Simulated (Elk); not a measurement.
# Pb: other settings in Elk

How much does the result for Pb hang on the settings? Changed: nrmtscf 3, lmaxapw 12, nxlo 1. The runs shown use Elk.

Program: Elk 11.2.3 with local patches. Level of theory: DFT, PBE, all-electron APW+lo, Dirac cores, scalar-relativistic bands. These are calculated values, not measurements.

## (1) Starting point

Symmetry: Fm-3m, No. 225, cubic system. The conventional cell has a = 5.035 Å, b = 5.035 Å, c = 5.035 Å, α = 90.00°, β = 90.00°, γ = 90.00°. Pb (site symmetry m-3m) has 12 Pb at 3.56 Å as nearest neighbours.

As a file:

```xyz
4
Lattice="5.0352 0.0000 0.0000 0.0000 5.0352 0.0000 0.0000 0.0000 5.0352" Properties=species:S:1:pos:R:3 pbc="T T T"
Pb    0.0000    0.0000    0.0000
Pb    2.5176    2.5176    0.0000
Pb    2.5176    0.0000    2.5176
Pb    0.0000    2.5176    2.5176
```

Elk's input and logs are in atomic units (hartree, bohr).

Atoms are numbered in the order of the input: Pb1, Pb2, Pb3, Pb4.

## (2) Reference

File elk.in:

```
tasks
  0

xctype
  20

rgkmax
  7.0

gmaxvr
  12.0

lmaxapw
  8

lmaxo
  6

lmaxi
  3

nrmtscf
  1.5

nempty
  5

epspot
  1e-06

epsengy
  1e-05

maxscl
  120

lradstp
  4

swidth
  0.003

sppath
  './'

avec
  9.51508365866 0.00000000000 0.00000000000
  0.00000000000 9.51508365866 0.00000000000
  0.00000000000 0.00000000000 9.51508365866

atoms
  1
  'Pb.in'
  4
  0.000000000000 0.000000000000 0.000000000000   0.000 0.000 0.000
  0.500000000000 0.500000000000 0.000000000000   0.000 0.000 0.000
  0.500000000000 0.000000000000 0.500000000000   0.000 0.000 0.000
  0.000000000000 0.500000000000 0.500000000000   0.000 0.000 0.000

ngridk
  5 5 5
```

File Pb.in:

```
 'Pb'                                       : spsymb
 'lead'                                     : spname
  -82.0000                                  : spzn
   377702.4943                              : spmass
  0.220863E-06    3.0800    53.2955    700    : rminsp, rmt, rmaxsp, nrmt
  24                                        : nstsp
   1   0   1   2.00000  T                   : nsp, lsp, ksp, occsp, spcore
   2   0   1   2.00000  T
   2   1   1   2.00000  T
   2   1   2   4.00000  T
   3   0   1   2.00000  T
   3   1   1   2.00000  T
   3   1   2   4.00000  T
   3   2   2   4.00000  T
   3   2   3   6.00000  T
   4   0   1   2.00000  T
   4   1   1   2.00000  T
   4   1   2   4.00000  T
   4   2   2   4.00000  T
   4   2   3   6.00000  T
   4   3   3   6.00000  T
   4   3   4   8.00000  T
   5   0   1   2.00000  T
   5   1   1   2.00000  T
   5   1   2   4.00000  T
   5   2   2   4.00000  F
   5   2   3   6.00000  F
   6   0   1   2.00000  F
   6   1   1   1.00000  F
   6   1   2   1.00000  F
   1                                        : apword
    0.1500   0  F                           : apwe0, apwdm, apwve
   0                                        : nlx
   5                                        : nlorb
   0   2                                    : lorbl, lorbord
    0.1500   0  F                           : lorbe0, lorbdm, lorbve
    0.1500   1  F
   1   2                                    : lorbl, lorbord
    0.1500   0  F                           : lorbe0, lorbdm, lorbve
    0.1500   1  F
   2   2                                    : lorbl, lorbord
    0.1500   0  F                           : lorbe0, lorbdm, lorbve
    0.1500   1  F
   2   2                                    : lorbl, lorbord
    0.1500   0  F                           : lorbe0, lorbdm, lorbve
   -0.7322   0  T
   0   2                                    : lorbl, lorbord
    0.1500   0  F                           : lorbe0, lorbdm, lorbve
   -0.4439   0  T
```

Started as:

```console
> OMP_NUM_THREADS=1 elk
```

## (3) With nrmtscf 3, lmaxapw 12, nxlo 1

elk.in, as its differences from that of step 2:

```diff
@@ -13,3 +13,3 @@
 lmaxapw
-  8
+  12
 
@@ -22,3 +22,3 @@
 nrmtscf
-  1.5
+  3
 
@@ -41,2 +41,5 @@
   0.003
+
+nxlo
+  1
```

Pb.in is that of step 2.

(Steps that only read results are left out.)

Q: Predict the outcome of this session. Wanted: change of total energy; largest change of a sphere charge; gap.

**Answer**, as computed:

| quantity | value |
| --- | --- |
| change of total energy | -3.7 meV/atom |
| largest change of a sphere charge | 0.001 e |
| gap | none → none |

**Reading.** The total energy moves by -3.7 meV/atom. Sphere charges move by at most 0.001 e. More than one setting changed, so the shift can have more than one cause.

Of two timed runs behind this (inputs of 4 atoms), the shorter needed 12 s of wall time and the longer 22 s, on one thread of Intel Xeon Platinum 8375C (Ice Lake). The hosts were shared, so the times are rough.
